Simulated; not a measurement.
The cell below belongs to a search over invented structures; it isn't taken from experiment.

Input and command of a plane-wave DFT calculation:

```yaml
crystal:
  lattice:
    - [4.10493775, 0.0, 0.0]
    - [-2.05246887, 3.55498037, 0.0]
    - [0.0, 0.0, 20.20496044]
  atoms:
    - { symbol: Zn, position: [0.66666667, 0.33333333, 0.5] }
    - { symbol: Zn, position: [0.66666667, 0.33333333, 0.83333333] }
    - { symbol: Cd, position: [0.33333333, 0.66666667, 0.0] }
    - { symbol: Cd, position: [0.33333333, 0.66666667, 0.33333333] }
    - { symbol: Cd, position: [0.33333333, 0.66666667, 0.66666667] }
    - { symbol: Cd, position: [0.66666667, 0.33333333, 0.16666667] }
    - { symbol: Se, position: [0.33333333, 0.66666667, 0.12833333] }
    - { symbol: Se, position: [0.33333333, 0.66666667, 0.46166666] }
    - { symbol: Se, position: [0.33333333, 0.66666667, 0.795] }
    - { symbol: Se, position: [0.66666667, 0.33333333, 0.295] }
    - { symbol: Se, position: [0.66666667, 0.33333333, 0.62833333] }
    - { symbol: Se, position: [0.66666667, 0.33333333, 0.96166666] }
basis:
  ecutwfc: 420
kpoints:
  mp_grid: { grid: [6, 6, 1] }
hamiltonian:
  xc: pbe
scf:
  occupations: { method: gaussian, width: 0.1 }
  lower_state_search: "off"
output:
  forces: true
  stress: true
  eigenvalues: true
relax:
  adjacent_minimum: "off"
  f_tol: 0.04
  max_steps: 70
  cell: { stress_tol: 0.4 }
```

```bash
dft run input.yaml --threads 1 --pin off --max-ram 2560MiB --backend cpu --events-out ev --progress --plain --runs-dir out
```

Processor: AMD EPYC (Zen 3), 1 thread, on a host shared with other jobs.

Question: Estimate time, memory and problem size.

Answer: About 3.4 min, peak memory 0.74 GiB. It solves 120 bands at 7 k points (after reduction by symmetry) with about 6437 plane waves (on the last cell), in 38 SCF iterations over 5 ionic steps.
